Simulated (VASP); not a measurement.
Write the native input for VASP 6.6.1 that does the following.

* Task: Born charges and dielectric tensor
* Functional: PBE
* Potentials or basis: VASP PAW PBE potentials, release 64 (Mg, Se)
* Cutoff: 520 eV
* k mesh: 8 × 8 × 4
* Occupations: gaussian, width 0.02 eV
* Spin: no spin polarisation
* Further INCAR settings: ALGO = Fast; EDIFF = 1e-08; IBRION = 8

The structure of MgSe lies in POSCAR:

```
MgSe
1.0
    4.2533280000      0.0000000000      0.0000000000
   -2.1266640000      3.6834900000      0.0000000000
    0.0000000000      0.0000000000      6.8678500000
Mg Se
2 2
Direct
    0.6666670000      0.3333330000      0.4983160000
    0.3333330000      0.6666670000      0.9983160000
    0.6666670000      0.3333330000      0.8768460000
    0.3333330000      0.6666670000      0.3768460000
```

The cell was built by a generator and needn't be a form met in nature.

These files were run (other wordings do the same):

INCAR

```
PREC = Accurate
ENCUT = 520
EDIFF = 1E-8
ISMEAR = 0
SIGMA = 0.02
LREAL = False
LASPH = True
NELM = 100
ALGO = Fast
ISIF = 2
LWAVE = False
LCHARG = False
GGA = PE
LEPSILON = True
IBRION = 8
KPAR = 4
```

KPOINTS

```
regular mesh
0
Gamma
  8 8 4
```

Potentials or basis: VASP PAW PBE potentials, release 64 (Mg, Se).

Command:

```bash
$ cat potpaw_PBE.64/Mg/POTCAR potpaw_PBE.64/Se/POTCAR > POTCAR
$ mpirun -np 4 vasp_std > vasp.out
```

It gave:

```yaml
Band_gap_on_the_k_mesh: 2.56 eV, direct
Electronic_dielectric_tensor_diagonal: 4.61, 4.61, 4.73
Born_charges_mean_of_the_diagonal: Mg +1.92; Se -1.92 e
Highest_phonon_frequency_at_Γ_LO-TO_splitting_left_out: 284 cm⁻¹
```

Wall time 3.5 min on 4 MPI ranks on Intel(R) Xeon(R) 6975P-C (Granite Rapids), with other jobs on the host, peak memory 0.58 GiB a rank.
